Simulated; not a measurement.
Au: pressure against volume scale

Results calculated with an electronic-structure code, not measured. Plane-wave DFT, scalar-relativistic PAW made under PBE with cores redone for the functional, no dispersion; the given relaxed cell is scaled uniformly, energy at zero smearing counts from the unscaled cell, pressure at the given Fermi-Dirac smearing is positive in compression.

The cell before it is scaled or strained (space group P6_3/mmc, No. 194):
```
Au
1.0
      2.9180     0.0000     0.0000
     -1.4590     2.5270     0.0000
      0.0000     0.0000     9.7545
Au
4
Direct
  1.00000 1.00000 0.00000
  1.00000 0.00000 0.50000
  0.33333 0.66667 0.25000
  0.66667 0.33333 0.75000
```

Settings of every row: spin polarised no; functional PBE; wave cutoff 420 eV; smearing width 0.1 eV; k mesh 16x16x5.

Atom starting moment: 0 on all atoms.

Limits: no spin-orbit coupling, which can matter with elements this heavy; the cell comes from a prototype or a list of computed structures and needn't be the stable phase.

| row | volume scale | V (Å³/atom) | pressure (GPa) | energy change per atom (meV) |
| --- | --- | --- | --- | --- |
| 1 | 0.88 | 15.824 | 25.94 | 151.44 |
| 2 | 0.92 | 16.543 | ? | ? |
| 3 | 0.96 | 17.263 | 6.47 | 13.89 |
| 4 | 1.04 | 18.701 | -4.78 | 11.19 |
| 5 | 1.08 | 19.42 | -8.4 | 41.19 |
| 6 | 1.12 | 20.14 | -11.11 | 85.23 |

Question: what pressure should row 2 give?

Worked fit of pressure. Take u = (V_r/V)^(2/3) − 1 with V_r = 18.701 Å³ an atom, which is twice the finite (Eulerian) strain; such expansions in the strain, on which the Birch-Murnaghan equation of state is built, carry the rest volume and the bulk modulus. The shown rows have u = 0.1178, 0.05479, 0, -0.02484, -0.04822. Least squares give pressure = −4.892 + 165.716 × u + 811.67 × u² GPa; a straight line predicts inner rows, each left out in turn, worse (root mean square 2.7 against 0.26 GPa). The rows lie off it by 0.05, -0.15, 0.11, 0.11, -0.11 (root mean square 0.11 GPa). The withheld row has u = 0.08518, so the fit gives −4.892 + 165.716 × (0.08518) + 811.67 × (0.08518)² = 15.11 GPa.

The calculation gave 14.9 GPa. The fit lies 0.21 GPa (1.4 % of the value, 0.57 % of the column's range) above it; its largest miss of a shown row is 0.15 GPa.

The other values of row 2: energy change per atom 60.92 meV.

Cost: 7 timed runs behind this (PBE equation of state; inputs of 4 atoms) took 13 to 20 s of wall time each (median 16 s), on one thread (processor not recorded). The program was a development build.
